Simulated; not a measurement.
Theory: DFT PBE, scalar-relativistic, plane waves, PAW. All cells share a 420 eV cutoff and Γ-centred k meshes spaced at most about 0.3 Å⁻¹ (about 0.25 or finer for metals, 2π included). No spin polarisation.

Each guess is relaxed in cell and atoms at zero pressure, on a coarse mesh first where it starts far from rest and then on a converged one. The steps can't lower the symmetry of the start, but it can rise. Energies are static (0 K, no zero-point motion).

Two unrelaxed guesses for SiSnTeSe₃:

A.

```yaml
crystal:
  lattice:
    - [6.39821, 0.00000, 0.00000]
    - [-3.19911, 5.54101, 0.00000]
    - [0.00000, 0.00000, 4.45581]
  atoms:
    - { symbol: Si, position: [0.00000, 0.00000, 0.00000] }
    - { symbol: Sn, position: [0.33333, 0.66667, 0.50000] }
    - { symbol: Te, position: [0.00000, 0.00000, 0.50000] }
    - { symbol: Se, position: [0.54636, 0.45364, 0.50000] }
    - { symbol: Se, position: [0.54636, 0.09272, 0.50000] }
    - { symbol: Se, position: [0.90728, 0.45364, 0.50000] }
```

B.

```yaml
crystal:
  lattice:
    - [6.38246, 0.00000, 0.00000]
    - [-3.19123, 5.52737, 0.00000]
    - [0.00000, 0.00000, 4.69268]
  atoms:
    - { symbol: Si, position: [0.33333, 0.66667, 0.00000] }
    - { symbol: Sn, position: [0.66667, 0.33333, 0.00000] }
    - { symbol: Te, position: [0.00000, 0.00000, 0.00000] }
    - { symbol: Se, position: [0.66505, 0.83253, 0.50000] }
    - { symbol: Se, position: [0.16747, 0.83253, 0.50000] }
    - { symbol: Se, position: [0.16747, 0.33495, 0.50000] }
```

Question: Which guess leads to the lower structure, and by how much?

Answer: B ends lower, by 123 meV/atom. A: P-6m2 at 26.3 Å³/atom → P-6m2 at 40.4 Å³/atom; B: P-6m2 at 27.6 Å³/atom → P-6m2 at 25.2 Å³/atom. The shortest distance is 2.54 Å (Sn–Se) in the end of A and 2.78 Å (Se–Se) in the end of B. End of A. Conventional cell: a = 7.292 Å, c = 5.261 Å. Around Si lie 2 Te at 2.63 Å; around Sn lie 3 Se at 2.54 Å; around Te lie 2 Si at 2.63 Å; Se has 1 Sn at 2.54 Å and 2 Se at 2.89 Å. End of B. Conventional cell: a = 5.608 Å, c = 5.541 Å. Si is surrounded by 6 Se at 3.20 Å, 3 Te at 3.24 Å and 3 Sn at 3.24 Å; Sn is surrounded by 3 Si at 3.24 Å and 3 Te at 3.24 Å; Te is surrounded by 6 Se at 3.22 Å, 3 Si at 3.24 Å and 3 Sn at 3.24 Å; Se is surrounded by 4 Se at 2.78–2.83 Å, 2 Si at 3.20 Å and 2 Te at 3.22 Å.

Ends held by symmetry can be saddle points. Neither end is the lowest form computed: that has space group P3m1 (No. 156) and lies 0.32 eV/atom below the better end. Even the lowest of the cells shown lies +0.50 eV/atom against the elements. No dispersion correction is applied, so the spacing and binding between layers, chains or molecules are poorly described (P-6m2 at 40.4 Å³/atom), and this can change margins and order among such cells. These runs have no spin–orbit coupling, which can matter for Te. Some candidate types were left out of the draw beforehand, so a known form may be missing.
